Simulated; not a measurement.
# Ni, all-electron reference calculation

System: elemental Ni in the ReO3 structure, strained and with atoms displaced.

Level of theory: DFT, PBE, all-electron full-potential LAPW, scalar-relativistic, point nucleus in a development build. Brillouin zone: 2×2×2 (shift 0.5, 0.5, 0.5 mesh steps), Fermi–Dirac smearing of 0.15 eV; a denser mesh would shift the values. In metals such a mesh can move stress, forces and moments by their own size. Spin-restricted. With Ni in the cell, a run with spin could end lower. Labels count atoms in the order given.

```
Ni
1.0
     3.84850    0.05144    0.01588
     0.05144    3.96272   -0.02570
     0.01588   -0.02570    3.83637
Ni
4
Cartesian
  3.1189 0.9350 1.2461
  4.9882 0.9257 1.2872
  3.1310 2.8255 1.1953
  3.1198 0.8510 3.2312
```

Forces in eV/Å:
```
Ni1  -2.797 -2.141  3.800
Ni2   3.170 -0.682  0.642
Ni3  -0.167  4.149 -0.463
Ni4  -0.206 -1.326 -3.978
```

Stress (GPa; xx, yy, zz, yz, xz, xy; compression positive): 53.30, 42.61, 54.90, -0.69, 1.04, 1.33.

```
All-electron E − TS, for this scheme : -165522.720 eV
Pressure                             : 50.27 GPa
Largest force                        : 5.181 eV/Å
```

Problem. Switch to PBE (spin-polarised), all else held. Spin-polarised from the start moments 2, 2, 2, 2 μB (atoms as listed), with no search for lower states.

Solution. Compared with PBE without spin, the pressure falls by 0.08 GPa to 50.19 GPa, and the forces move by 0.215 eV/Å (r.m.s. over the atoms). The free energy decreases by 22.9 meV an atom. The total moment is 1.88 μB. The absolute moment is 2.15 μB.

Forces in eV/Å:
```
Ni1  -2.834 -2.469  3.815
Ni2   3.164 -0.565  0.551
Ni3  -0.149  4.145 -0.383
Ni4  -0.181 -1.111 -3.983
```
